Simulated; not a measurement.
**ZrS2: a single-point run**

The task is a single-point run on ZrS2. The structure is shown as the input types it. The cell is built on a prototype (CdCl2 type) and needn't be the phase found in nature.

Computed with an electronic-structure code (density functional or hybrid calculation with the settings of its input, plane waves, unless a step's input says otherwise).

## (1) The system as given

It takes space group R-3m (No. 166, trigonal). Conventional cell: a = 3.679 Å, b = 3.679 Å, c = 17.968 Å, α = 90.00°, β = 90.00°, γ = 120.00°. Zr (site symmetry -3m) has 6 S at 2.57 Å as nearest neighbours. S (site symmetry 3m) is surrounded by 3 Zr at 2.57 Å.

Coordinates:

```xyz
3
Lattice="1.8395 1.0620 5.9894 -1.8395 1.0620 5.9894 0.0000 -2.1240 5.9894" Properties=species:S:1:pos:R:3 pbc="T T T"
Zr    0.0000    0.0000    0.0000
S     0.0000    0.0000    4.5501
S     0.0000    0.0000   13.4180
```

## (2) Input and run

The input, input.yaml:

```yaml
crystal:
  lattice:
    - [1.8394582235, 1.0620117005, 5.9893517699]
    - [-1.8394582235, 1.0620117005, 5.9893517699]
    - [0.0, -2.124023401, 5.9893517699]
  atoms:
    - { symbol: Zr, position: [0.0, 0.0, 0.0] }
    - { symbol: S, position: [0.2532313292, 0.2532313292, 0.2532313292] }
    - { symbol: S, position: [0.7467686708, 0.7467686708, 0.7467686708] }
kpoints:
  mp_grid: { grid: [6, 6, 6] }
hamiltonian:
  xc: pbe
scf:
  occupations: { method: gaussian, width: 1.5 }
  n_extra_bands: 4
output:
  forces: true
  stress: true
  eigenvalues: true
```

Run with:

```bash
> dft run input.yaml --threads 4 --pin off --max-ram 3686MiB --backend cpu --events-out ev --progress --plain --runs-dir out
```

Q: Will this input give a usable result? If not, why, and what should change?

The program finished normally. Convergence says nothing about whether the input makes sense.

In the input, scf.occupations.width is 1.5. A smearing of this width stands for electrons at many thousands of kelvin; it empties bonding states and fills antibonding ones.

To check: set scf.occupations.width to 0.05.

Run times: of two timed runs behind this (inputs of 3 atoms), the shorter took 1.4 s of wall time and the longer 1.5 s, on 4 threads of Arm Neoverse N1. The hosts were shared with other jobs. The program was a development build.
